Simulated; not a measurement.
AlAs built on the zincblende prototype, relaxed with r2SCAN: space group F-43m (No. 216), cubic; a = 5.678 Å in the conventional setting, 22.88 Å³ an atom. Around Al lie 4 As at 2.46 Å; around As lie 4 Al at 2.46 Å. It was then strained (epitaxial in the xy plane), atoms relaxed again within the symmetry left. Unstrained, HSE06 gives 2.093 eV (Γ → X, 6×6×6 mesh), and the band edges keep their places in every row. The normal direction was relaxed to zero stress. Only one sign of strain is shown, since it lowers the symmetry, and equivalent edge states can then move with another slope on the other side. Stress is positive in compression. (Simulation; spin polarisation is off.)

Axes as in this cell:
```
CELL_PARAMETERS angstrom
0.00000 2.83892 2.83892
2.83892 0.00000 2.83892
2.83892 2.83892 0.00000
ATOMIC_POSITIONS crystal
Al 0.00000 0.00000 0.00000
As 0.25000 0.25000 0.25000
```

```tsv
strain (%)	ε	ΔE_g, HSE06 (eV)	Δσ_xx, r2SCAN (GPa)
-4.0	-0.0400	-0.360	+5.47
-3.0	-0.0300	-0.264	+3.96
-1.0	-0.0100	-0.085	+1.23
-0.58	-0.0058	-0.048	+0.72
```

**Fit ΔE_g = a x + b x² to these rows by least squares, with x = ε.** The normal equations take Σx² = 2.634e-03, Σx³ = -9.220e-05, Σx⁴ = 3.381e-06, ΣxΔE = 2.345e-02 and Σx²ΔE = -8.237e-04, and give a = +8.25 eV, b = -18.6 eV; the largest residual is 0.001 eV.

**Fit the change of σ_xx in the same way.** Δσ_xx = -118.9 x + (444) x² GPa. The slope, 119 GPa, is the biaxial modulus of the film.

**Predict the withheld row at -2.0 % (x = -0.0200).** ΔE_g ≈ +8.25 × (-0.0200) + (-18.6) × (-0.0200)² = -0.172 eV, and Δσ_xx ≈ +2.56 GPa. The runs give -0.173 eV and +2.55 GPa, off by -0.001 eV and -0.01 GPa.

Spin-orbit coupling is left out.

Where an edge lies off the special points, it is a point of the mesh or the k point where a search put PBE's edge or least direct gap, reused for the other functionals, whose own edges may lie a little apart.

The meshes of the hybrids are coarse, so their gaps aren't converged to the digits shown.

Wall time of the runs with 2 atoms in the input: r2SCAN single point (6 runs), 2.2 to 3.7 s each on 2 to 4 threads; HSE06 single point (6 runs), 22 to 34 s each on 2 to 4 threads, plus one NVIDIA H100 GPU for 5 of the runs. They ran on 2 to 4 threads of AMD EPYC 7R13 (Zen 3), where recorded, plus one NVIDIA H100 GPU for 5 of the runs. This isn't a like-for-like benchmark. Some hosts were shared with other jobs. The program was a development build.
